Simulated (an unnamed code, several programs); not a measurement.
An ordered 6-atom cell of In3P2N on the zincblende lattice (P3m1), relaxed with PBE in the unnamed code (plane waves, PAW): space group P3m1 (No. 156), trigonal; conventional cell a = 4.003 Å, c = 9.878 Å, 22.84 Å³ an atom. N has 4 In at 2.19–2.38 Å; P has 4 In at 2.51–2.58 Å; P has 4 In at 2.52–2.55 Å; In has 3 N at 2.38 Å and 1 P at 2.58 Å; In has 4 P at 2.51–2.55 Å; In has 1 N at 2.19 Å and 3 P at 2.52 Å. The cell was then scaled with its shape and fractional coordinates held, which makes it stiffer than a relaxed compression. The calculation is spin-unpolarised, and the structure need not be a phase that has been made.

```csv
V (Å³/atom),E (meV/atom)
21.470,20.64
22.156,4.84
22.841,0.00
24.211,16.39
```

Question: Pass a cubic E = c₀ + c₁u + c₂u² + c₃u³, with u = V − 22.669 Å³, through these points.

Answer: c₀ = 0.28, c₁ = -3.374, c₂ = 10.305, c₃ = -0.8704 (meV and Å³).

Question: Where is the minimum, and what bulk modulus follows?

Answer: dE/du = 0 at u = +0.167, so V₀ = 22.84 Å³. B = V₀ d²E/dV² = 22.84 × (2c₂ + 6c₃u) = 22.84 × 19.737 = 451 meV/Å³, and 1 meV/Å³ is 0.16022 GPa: 72 GPa. A third-order Birch-Murnaghan fit to all five points gives 22.84 Å³ and 71 GPa.

Question: Predict the energy and the pressure at the withheld volume, 23.526 Å³.

Answer: With u = +0.857: E ≈ 4.41 meV and P = −dE/dV ≈ -1.98 GPa. The run gives 4.29 meV and, from its stress, -1.97 GPa.

Run times: 5 of the runs behind this (PBE single point; inputs of 6 atoms) needed 3.3 to 3.7 s of wall time each (median 3.5 s), on 2 threads of Arm Neoverse V2. Launch command: `dft run input.yaml --threads 2 --pin off --max-ram 3686MiB --backend cpu --events-out ev --progress --plain --runs-dir out`. The hosts were shared with other jobs. The unnamed code was a development build.
